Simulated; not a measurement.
# What a trial cell of Cd3Se relaxes into

The calculation used DFT PBE, scalar-relativistic, plane waves, PAW. Cutoff 420 eV, Γ-centred k mesh, Gaussian smearing, no spin polarisation in the final step.

Cd3Se was placed on the anti-ReO3 structure type (Pm-3m, No. 221), with Se in place of Re, Cd in place of O, at a guessed volume.

```xyz
4
Lattice="4.9788 0.0000 0.0000 0.0000 4.9788 0.0000 0.0000 0.0000 4.9788" Properties=species:S:1:pos:R:3 pbc="T T T"
Cd    2.4894    0.0000    0.0000
Cd    0.0000    2.4894    0.0000
Cd    0.0000    0.0000    2.4894
Se    0.0000    0.0000    0.0000
```

Steps on the 4×4×4 mesh (4 atoms). 8 of 8 steps are shown, and the free energy counts from the last. Trial steps that were taken back and renewals of the plane-wave basis can be among the rows.

| step | ΔF (meV/atom) | V (Å³/atom) | P (GPa) |
| --- | --- | --- | --- |
| 1 | 546.1 | 30.85 | 12.73 |
| 2 | 272.1 | 35.60 | 6.81 |
| 3 | 107.5 | 40.80 | 3.16 |
| 4 | 53.2 | 46.48 | 0.13 |
| 5 | 24.9 | 46.48 | 1.49 |
| 6 | 4.0 | 49.76 | 0.56 |
| 7 | 0.6 | 52.33 | -0.07 |
| 8 | 0.0 | 52.33 | -0.08 |

Steps on the 8×8×8 mesh (4 atoms). 4 of 4 steps are shown, and the free energy counts from the last.

```
step  ΔF (meV/atom) V (Å³/atom) P (GPa)
   1            2.3        52.33    -0.29
   2            1.2        51.73    -0.22
   3           -0.3        49.87     0.00
   4            0.0        49.87     0.00
```

A final relaxation ran on a 8×8×8 mesh. The relaxed crystal, Pm-3m (No. 221):

```
Cd Se
1.0
     5.84298    0.00000    0.00000
     0.00000    5.84298    0.00000
     0.00000    0.00000    5.84298
Cd Se
3 1
Direct
  0.50000 0.00000 0.00000
  0.00000 0.50000 0.00000
  0.00000 0.00000 0.50000
  0.00000 0.00000 0.00000
```

| Quantity | Value |
| --- | --- |
| Volume per atom | 49.87 Å³ |
| Density | 3.46 g/cm³ |
| Energy over the elements | 0.38 eV/atom |
| Gap on the 8×8×8 mesh | 0 eV (a metal) |

Formation energies are uncorrected and refer to the elements' standard structures at the same level.

The final run used a 8×8×8 mesh on its 4-atom cell and 0.10 eV smearing. The k mesh leaves about 4 meV/atom of noise in metals.

A structure relaxed within its symmetry needn't be a true minimum.

Cost: 3 runs of about 0.96 core-minutes in all, on Intel Xeon 6975P-C (Granite Rapids) (shared hosts).